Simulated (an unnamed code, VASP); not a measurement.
# One calculation of Ti, two programs

```
Ti
1.0
     1.45517    0.84014    4.75130
    -1.45517    0.84014    4.75130
     0.00000   -1.68028    4.75130
Ti
2
Direct
  0.25000 0.25000 0.25000
  0.75000 0.75000 0.75000
```

Alike in both runs: functional PBE; k mesh 6 × 6 × 6; occupations gaussian, width 0.1 eV; no spin polarisation.

The unnamed code relaxed the structure, and its values are those at the end. VASP's run is a single point on that final structure, the one shown.

|  | VASP | unnamed code |
| --- | --- | --- |
| version | VASP 6.6.1 | unnamed code |
| potentials or method | VASP PAW PBE potentials, release 64 (Ti_sv) | scalar-relativistic, plane waves, PAW |
| plane-wave cutoff (eV) | 520 | 420 |
| valence electrons in the cell | 24 | 24 |

The unnamed code gave:

- gap on the k mesh at the Fermi level (eV): none
- pressure (GPa): 0.0

Q: What did VASP give for the same quantities?

A: gap on the k mesh at the Fermi level (eV): none; pressure (GPa): -0.3.

A gap of «none» marks a metal or a gap that the smearing closes.

Caveats: the k mesh is coarse (spacing up to 0.42 Å⁻¹), so the values aren't converged; the run breaks the cell's symmetry a little (VASP).
